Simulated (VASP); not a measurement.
## MgB2: relaxation of cell and atoms with PBE

Crystal: MgB2.

```
Mg B
1.0
     3.86321    0.00000    0.00000
    -1.93161    3.34564    0.00000
     0.00000    0.00000    4.84778
Mg B
2 4
Direct
  0.33333 0.66667 0.25000
  0.66667 0.33333 0.75000
  0.00000 0.00000 0.00000
  0.00000 0.00000 0.50000
  0.33333 0.66667 0.75000
  0.66667 0.33333 0.25000
```

The cell was built by a generator and needn't be a form met in nature.

```json
{
 "Program": "VASP 6.6.1",
 "Task": "relaxation of cell and atoms",
 "Functional": "PBE",
 "Potentials or basis": "VASP PAW PBE potentials, release 64 (Mg, B)",
 "Cutoff": "600 eV",
 "k mesh": "12 × 12 × 8",
 "Occupations": "gaussian, width 0.1 eV",
 "Spin": "no spin polarisation",
 "Dipole correction": "no",
 "Further INCAR settings": "ALGO = Fast; EDIFF = 1e-07; IBRION = 2; EDIFFG = -0.01; NSW = 100; ISIF = 3"
}
```

```yaml
Relaxed_volume: 10.39 Å³/atom
Relaxed_cell: a = 3.960 Å, b = 3.960 Å, c = 4.591 Å, α = 90.00°, β = 90.00°, γ = 120.00°
Space_group_after_relaxing_to_0.05_Å: P6_3/mmc (No. 194)
Energy_gained_by_relaxing: 10.0 meV/atom
Ionic_steps: 7
Pressure_after_relaxing: 0.0 GPa
Band_gap_on_the_k_mesh: none (metal or under the smearing width)
```

Stress tensor (GPa, compression positive):
```
-0.10  0.00  0.00
 0.00 -0.10  0.00
 0.00  0.00  0.07
```

The path:
```
step  energy change (eV)  largest force (eV/Å)  pressure (GPa)  volume (Å³)
   1              0.0000                0.0000           -1.39        62.66
   2             -0.0129                0.0000           -0.26        61.84
   3             -0.0218                0.0000            1.85        60.56
   4             -0.0300                0.0000            2.03        60.52
   5             -0.0434                0.0000            2.81        60.39
   6             -0.0562                0.0000            1.38        61.33
   7             -0.0603                0.0000           -0.04        62.33
```

Final structure:
```cif
data_structure
_symmetry_space_group_name_H-M 'P 1'
_symmetry_Int_Tables_number 1
_cell_length_a 3.9596
_cell_length_b 3.9596
_cell_length_c 4.5906
_cell_angle_alpha 90.000
_cell_angle_beta 90.000
_cell_angle_gamma 120.000
_cell_volume 62.33
loop_
_atom_site_label
_atom_site_type_symbol
_atom_site_fract_x
_atom_site_fract_y
_atom_site_fract_z
_atom_site_occupancy
Mg1 Mg 0.33333 0.66667 0.25000 1
Mg2 Mg 0.66667 0.33333 0.75000 1
B1 B 0.00000 0.00000 0.00000 1
B2 B 0.00000 0.00000 0.50000 1
B3 B 0.33333 0.66667 0.75000 1
B4 B 0.66667 0.33333 0.25000 1
```

Levels at points of the mesh, in eV from the Fermi level:
```tsv
k point	band 6	band 7	band 8	band 9	band 10	band 11
(0.00, 0.00, 0.00)	-2.00	-1.43	-1.43	-0.51	2.13	2.13
(0.50, 0.00, 0.00)	-3.76	-3.67	0.10	0.91	1.07	1.09
(0.00, 0.00, 0.50)	-1.71	-1.34	-1.34	-0.63	-0.63	1.18
(0.50, 0.00, 0.50)	-3.16	-2.10	-2.10	2.21	2.21	3.61
```

Run time: 3.4 min on 1 thread of Intel(R) Xeon(R) Platinum 8559C (Emerald Rapids), on a shared host, peak memory 0.26 GiB.
